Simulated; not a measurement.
Notes on GaAs

```
Ga As
1.0
     0.00000    2.77687    2.77687
     2.77687    0.00000    2.77687
     2.77687    2.77687    0.00000
Ga As
1 1
Direct
  0.00000 0.00000 0.00000
  0.25000 0.25000 0.25000
```

Method: PBE, no spin polarisation; PAW, plane waves to 420 eV, 8×8×8 Γ-centred mesh, fermi-dirac occupations (width 0.1 eV), atoms fixed.

**Question.** Describe some of the short contacts.

**Answer.** Ga–As at 2.40 Å: least valence density 0.51 e/Å³ and ELF 0.57 there. Both are smooth PAW fields, read partly inside the augmentation spheres.

**Question.** Are the atoms at rest?

**Answer.** The forces vanish by the symmetry of the sites.

**Question.** Metal or insulator? Give the gap.

**Answer.** The gap is 0.92 eV, direct at the points sampled.

**Question.** What is the formation energy?

**Answer.** -0.30 eV an atom against the elements' usual phases (free molecules for gases, crystals otherwise, with no correction for O₂ or N₂), so it is bound against them; other compounds may still compete. Relaxing would lower it.

**Question.** Which element gives electrons and which takes them?

**Answer.** Bader charges in e: Ga +0.69, As -0.69. In the mean Ga gives up most and As takes most.

Origin: a known structure type with other elements, at an estimated volume, so it need not be a known compound.

The run behind this (2 atoms in its input) took 23 s of wall time on one thread (processor not recorded). The program was a development build.
